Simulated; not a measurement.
The calculation used DFT PBE, scalar-relativistic, plane waves, PAW. Cutoff 420 eV, Γ-centred meshes of about 0.25 Å⁻¹ or finer for metals and 0.3 Å⁻¹ for insulators (2π included), Gaussian smearing. No spin polarisation.

These are static total energies at zero pressure.

Two forms of SrMgTa3Sb were relaxed alike.

A.

Space group P-6m2 (No. 187). a = 5.684 Å, b = 5.684 Å, c = 5.006 Å, α = 90.00°, β = 90.00°, γ = 120.00°
| atom | site | symmetry | x | y | z |
| --- | --- | --- | --- | --- | --- |
| Sr | 1a | -6m2 | 0.0000 | 0.0000 | 0.0000 |
| Mg | 1e | -6m2 | 0.6667 | 0.3333 | 0.0000 |
| Ta | 3k | mm2 | 0.5019 | 0.0038 | 0.5000 |
| Sb | 1c | -6m2 | 0.3333 | 0.6667 | 0.0000 |

B.

Space group P4mm (No. 99). a = 4.149 Å, b = 4.149 Å, c = 9.476 Å, α = 90.00°, β = 90.00°, γ = 90.00°
| atom | site | symmetry | x | y | z |
| --- | --- | --- | --- | --- | --- |
| Sr | 1b | 4mm | 0.5000 | 0.5000 | 0.4964 |
| Mg | 1b | 4mm | 0.5000 | 0.5000 | 0.9012 |
| Ta | 2c | 2mm. | 0.5000 | 0.0000 | 0.1407 |
| Ta | 1a | 4mm | 0.0000 | 0.0000 | 0.3271 |
| Sb | 1a | 4mm | 0.0000 | 0.0000 | 0.8937 |

Question: Which would you expect to be lower, and how large is the difference?

Answer: A is lower, by 55 meV/atom. A has space group P-6m2 (No. 187), 23.3 Å³/atom and no gap on its mesh; B has space group P4mm (No. 99), 27.2 Å³/atom and no gap. Counting Mg, Sr or Ta atoms around Sb (for each partner element, those within 1.25 times its shortest distance or 1.15 times the sum of covalent radii, where it is the nearest in units of that sum or under 1.3; a plus sign parts groups by distance over the sum of covalent radii), A has Sb 9+3 and B has Sb 8. The denser one is the lower, and pressure would at first widen the difference. Even the lower one lies +0.29 eV/atom against the reference forms of the elements (uncorrected), so neither is stable at this level. Both come from trial cells of a structure search, whose lowest cell (P2/m, 24.3 Å³/atom) lies 47 meV/atom below the lower of the two.

These runs have no spin–orbit coupling, which can matter for Sb and Ta. With atoms moved at random, A (by 12 meV/atom) fell into a lower structure. B had no clear such test and can be a saddle point. Some candidate types were left out of the draw beforehand, so a known form may be missing.

Run times: 3 of the runs behind this (PBE cell relaxation; inputs of 6 atoms) needed 35 to 91 s of wall time each, on one thread of Intel Xeon 6975P-C (Granite Rapids). Launch command: `dft run input.yaml --threads 1 --pin off --max-ram 2560MiB --backend cpu --events-out ev --progress --plain --runs-dir out`. The hosts were shared, and the program was a development build.
